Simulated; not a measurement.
Method: DFT PBE, scalar-relativistic, plane waves, PAW. Settings: cutoff 420 eV, Γ-centred meshes spaced at most about 0.3 Å⁻¹, and about 0.25 Å⁻¹ or finer for metals (2π included), Gaussian smearing. No spin polarisation.

These are static total energies at zero pressure.

Question: Order these relaxed structures of Si₃B₅ by energy, lowest first, with the energy over the lowest of them.
1.

```
Si B
1.0
     4.52607    0.00000    0.00000
     0.00000    4.52607    0.00000
     0.00000    0.00000    4.52607
Si B
3 5
Direct
  0.50000 0.50000 0.00000
  0.50000 0.00000 0.50000
  0.00000 0.50000 0.50000
  0.00000 0.00000 0.00000
  0.21841 0.78159 0.78159
  0.78159 0.21841 0.78159
  0.78159 0.78159 0.21841
  0.21841 0.21841 0.21841
```

2.

```
Si B
1.0
     4.23537    0.00000    0.00000
     0.00000    4.23537    0.00000
     0.00000    0.00000    4.55589
Si B
3 5
Direct
  0.50000 0.00000 0.89669
  0.00000 0.50000 0.89669
  0.00000 0.00000 0.28379
  0.28447 0.28447 0.56268
  0.71553 0.71553 0.56268
  0.71553 0.28447 0.56268
  0.28447 0.71553 0.56268
  0.50000 0.50000 0.31573
```

3.

```
Si B
1.0
     2.16279   -2.59154    0.00000
     2.16279    2.59154    0.00000
    -2.03355    0.00000    7.76179
Si B
3 5
Direct
  0.49683 0.50317 0.50000
  0.61855 0.09622 0.71096
  0.90378 0.38145 0.28904
  0.72283 0.81028 0.14513
  0.18972 0.27717 0.85488
  0.41113 0.82147 0.92727
  0.97777 0.02223 0.00000
  0.17853 0.58888 0.07273
```

4.

```
Si B
1.0
     5.17651    0.00000    0.00000
    -2.58826    4.48299    0.00000
     0.00000    0.00000    3.06844
Si B
3 5
Direct
  0.71491 0.00000 0.50000
  0.00000 0.71491 0.50000
  0.28509 0.28509 0.50000
  0.33006 0.00000 0.00000
  0.00000 0.33006 0.00000
  0.66993 0.66993 0.00000
  0.33333 0.66667 0.00000
  0.66667 0.33333 0.00000
```

Answer: 3 (0 meV/atom), 1 (210 meV/atom), 4 (284 meV/atom), 2 (328 meV/atom). Forms: cell 3 C2; cell 1 P-43m; cell 4 P-62m; cell 2 P4mm. Counting B atoms around Si (those within 1.25 times the shortest such distance or 1.15 times the sum of covalent radii, 1.27 where that leaves under three; a plus sign parts nearer from farther groups; the shortest distance is added where it exceeds 1.18 times the sum of covalent radii; a slash parts the counts of unlike sites): cell 3 has Si 3+1/14 from 3.3 Å; cell 1 has Si 4; cell 4 has Si 10; cell 2 has Si 4. Cell 3 holds Si–Si nets (shortest 2.33 Å) and B–B nets (shortest 1.72 Å); cell 1 holds B–B units of three or more atoms (shortest 1.71 Å); cell 4 holds B–B nets (shortest 1.73 Å); cell 2 holds B–B units of three or more atoms (shortest 1.71 Å). Origin: cell 1, cell 2 and cell 4, invented; cell 3, invented, then shaken at random and relaxed again. Even the lowest of the cells shown lies +0.29 eV/atom against the elements.

Cells relaxed within their symmetry can be saddle points. Some types were kept out of the candidates beforehand, so the set may lack a known form.
